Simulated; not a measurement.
**La2Bi: input and output**

The input, for the program (plane waves, PAW):

```yaml
crystal:
  lattice:
    - [2.745775, 4.75582, 0.0]
    - [-2.745775, 4.75582, 0.0]
    - [0.0, 0.0, 6.850451]
  atoms:
    - { symbol: Bi, position: [0.3333, 0.3334, 0.25] }
    - { symbol: Bi, position: [0.6666, 0.6667, 0.75] }
    - { symbol: La, position: [0.3333, 0.3334, 0.75] }
    - { symbol: La, position: [0.6666, 0.6667, 0.25] }
    - { symbol: La, position: [0.0, 0.0, 0.0] }
    - { symbol: La, position: [0.0, 0.0, 0.5] }
  symmetry: { tolerance: 0.0003 }
kpoints:
  mp_grid: { grid: [7, 7, 5], shift: [0, 0, 0] }
  band_path:
    path:
      - [0.0, 0.0, 0.0]
      - [0.49999998, -9.0e-08, 0.0]
      - [0.66666657, 0.33333319, 0.0]
      - [0.0, 0.0, 0.0]
      - [0.0, 0.0, 0.5]
      - [0.49999998, -9.0e-08, 0.5]
      - [0.66666657, 0.33333319, 0.5]
      - [0.0, 0.0, 0.5]
      - [0.49999998, -9.0e-08, 0.5]
      - [0.49999998, -9.0e-08, 0.0]
      - [0.66666657, 0.33333319, 0.5]
    npoints: 6
magnetization:
  spin_polarized: false
scf:
  occupations: { method: cold, width: 0.0515 }
  lower_state_search: "off"
  max_iter: 200
hamiltonian:
  pseudopotentials: { kind: paw }
  xc: pbe
basis:
  ecutwfc: 420
  fft_grid_basis: typed
output:
  forces: true
  stress: true
  eigenvalues: true
  bader: true
  populations: true
  elf: true
  write_potential: true
  volumetric_format: npy
  dos:
    e_range: [-12, 8]
    de: 0.05
    projected: { site_lists: { Bi: [Bi], La: [La] } }
checkpoint:
  read: saved_state
```

The saved state is an earlier solution for the same cell, perhaps on another mesh. 

Excerpt of what it printed:

```
Warning: the atoms were moved onto the symmetric positions of the space group found under crystal.symmetry.tolerance 3.0e-4 (fractional; no operation is sought that the atoms, as they stand in a round, miss by more than twice it, and no atom is moved by as much as it), and the run uses the moved positions.
La: projections on atomic orbitals take those of the free atom [Kr 4d10] 4f0 5s2 5p6 5d1 6s2, of charge +0.00 (hamiltonian.pseudopotentials.projection_atoms); the dataset's partial waves leave at most 1.9e-5 of an orbital's norm unspanned inside its sphere
Pseudopotentials: kind: paw
Pseudopotential: Bi, paw, valence charge 15, recommended cutoff 420 eV (normal), Bi.paw
Pseudopotential: La, paw, valence charge 11, recommended cutoff 420 eV (normal), La.paw
Functional definition: PBE
  exchange = pbe_x(kappa = kappa, mu = beta*pi^2/3)
  correlation = pbe_c(beta = beta)
Crystal: 6 atoms, lattice volume = 178.912 Å³
Basis set: ecut = 420 eV, 3509 PW (Γ), exchange–correlation on 80×80×96 points (8 copies of the dense FFT grid, shifted against one another)
Bands: 45, of which v1, the nominal top of the filled ones, is band 37 counted from 1 (36 counted from 0)
Symmetry: 24 space group operations
Space group: P63/mmc (ITA 194), of the structure as read, at distance tolerance 1.7e-3 Å
k-points: 24 of 245
Initial density: read from a saved state, or passed on in memory by an earlier SCF of this step, an earlier step, the calling program or the single point that the run made first
Functional: x = pbe(κ = 0.804, μ = 0.2195), c = pbe(β = 0.0667)
SCF iter   1: F=—  Δρ=1.13e-3  dr2=5.57e-3
SCF iter   2: F=—  S|Δr|=    0.00e0  Δρ=6.27e-4  dr2=1.68e-3
SCF iter   3: F=—  S|Δr|=    0.00e0  Δρ=1.69e-4  dr2=1.30e-4
SCF iter   4: F=—  S|Δr|=    0.00e0  Δρ=4.12e-5  dr2=4.88e-6
SCF iter   5: F=—  S|Δr|=    0.00e0  Δρ=1.18e-5  dr2=2.64e-7
SCF iter   6: F=-49796.9620 eV  S|Δr|=    0.00e0  Δρ=2.61e-6  dr2=1.41e-8
Free energy (F): -49796.9620 eV
Harris-Foulkes:  -49796.9620 eV  (|F-HF|=2.21e-9)
Internal energy: -49796.9633 eV  (E = F + TS)
E sigma→0 (E₀):  -49796.9624 eV
Entropy (-TS):   0.0013 eV (0.218 meV/atom)
Fermi energy:    13.7341 eV
Step filling:    the computed levels leave a gap of 0.0034 eV = 0.1 smearing widths at the electron count; against every level under it full and every level over it empty, smearing changes F+E_penalty+E_count by +0.336 meV and its σ→0 estimate by -0.099 meV
--- Stress (GPa, compression-positive) ---
        7.7857       0.0000       0.0000
        0.0000       7.7857       0.0000
        0.0000       0.0000       2.9330
  P = ⅓ Tr σ = 6.1681 GPa (61.681 kbar)
--- Löwdin populations: 6 sites ---
  site symbol       q [e]
     0     Bi     14.9508
     1     Bi     14.9508
     2     La     10.9959
     3     La     10.9959
     4     La     10.9923
     5     La     10.9923
  spilling = 0.0016 (of n_electrons = 74.0000)
--- Bader charges: 6 sites ---
  site symbol  charge [e]  shift [e]
     0     Bi     -1.4283     0.0000
     1     Bi     -1.4283     0.0000
     2     La      0.8417     0.0000
     3     La      0.8417     0.0000
     4     La      0.5865     0.0000
     5     La      0.5865     0.0000
```

Total energies depend on the potentials used, so only differences within one code and one set of settings carry meaning.

Origin: a known structure type with other elements, at an estimated volume, so it need not be a known compound. Caveats: many states at the Fermi level without spin polarisation, so a magnetic state may lie lower; f levels without a U or exact exchange are poorly placed.

The run behind this (6 atoms in its input) needed 55 s on one thread (processor not recorded). The program was a development build.
